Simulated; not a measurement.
## What relativity does to MnPt

```
CELL_PARAMETERS angstrom
2.94401 0.00000 0.00000
0.00000 2.94401 0.00000
0.00000 0.00000 3.49220
ATOMIC_POSITIONS crystal
Mn 0.00000 0.00000 0.00000
Pt 0.50000 0.50000 0.50000
```

The cell comes from a relaxation on PAW files under the same functional, begun from a database entry that needn't be the ground state.

All-electron LAPW under PBE, with a Γ-centred 15×15×11 k mesh, Fermi–Dirac smearing of 0.05 eV, spin-polarised from start moments Mn1 4 μB. The basis error target is 0.5 meV/atom. The same cell is solved at each level of relativity (Schrödinger's equation, the scalar-relativistic one), and each level may then relax the cell.

The elements are taken as Mn AFM fct, Pt fcc, each relaxed on PAW files under the same functional and computed by the same method as the compound; zero-point and thermal terms are left out. Formation energies keep the scalar-relativistic cells of compound and elements, so at the other levels neither side is at rest.

Antiferromagnetic order, which Cr and Mn prefer near zero pressure, wasn't tried. Other magnetic orders may lie lower.

Spin–orbit coupling wasn't run.

| level | P at the cell (GPa) | gap (eV) | ΔE(formation) at the fixed cells (eV/atom) | relaxed V (Å³/atom) |
| --- | --- | --- | --- | --- |
| scalar-relativistic | -0.01 | 0.00 | -0.339 | 15.13 |
| non-relativistic | ? | 0.00 | -0.246 | ? |

Q: Fill in "P at the cell (GPa)" for the row "non-relativistic".

A: 17.78.

Q: Give the missing entry: row "non-relativistic", column "relaxed V (Å³/atom)".

A: 16.98.

Q: Does scalar relativity shrink or swell this crystal?

A: It shrinks it by 10.9 % in volume against the non-relativistic cell.

Q: How do the Löwdin populations move when relativity is switched off?

A: Mn 3d 5.56 → 5.60, Pt 6s 1.10 → 0.95, Pt 5d 9.09 → 9.30 electrons an atom. The projections hold only the shells that the free atoms fill, so charge of other character is partly counted to these shells and partly left out.

Timing: 4 timed runs behind this (inputs of 2 atoms) took 1.9 to 11 min of wall time each, on one thread of Intel Xeon 6975P-C (Granite Rapids). Launch command: `dft run input.yaml --threads 1 --pin off --max-ram 3072MiB --backend cpu --events-out ev --progress --plain --runs-dir out`. The hosts were shared, and the program was a development build.
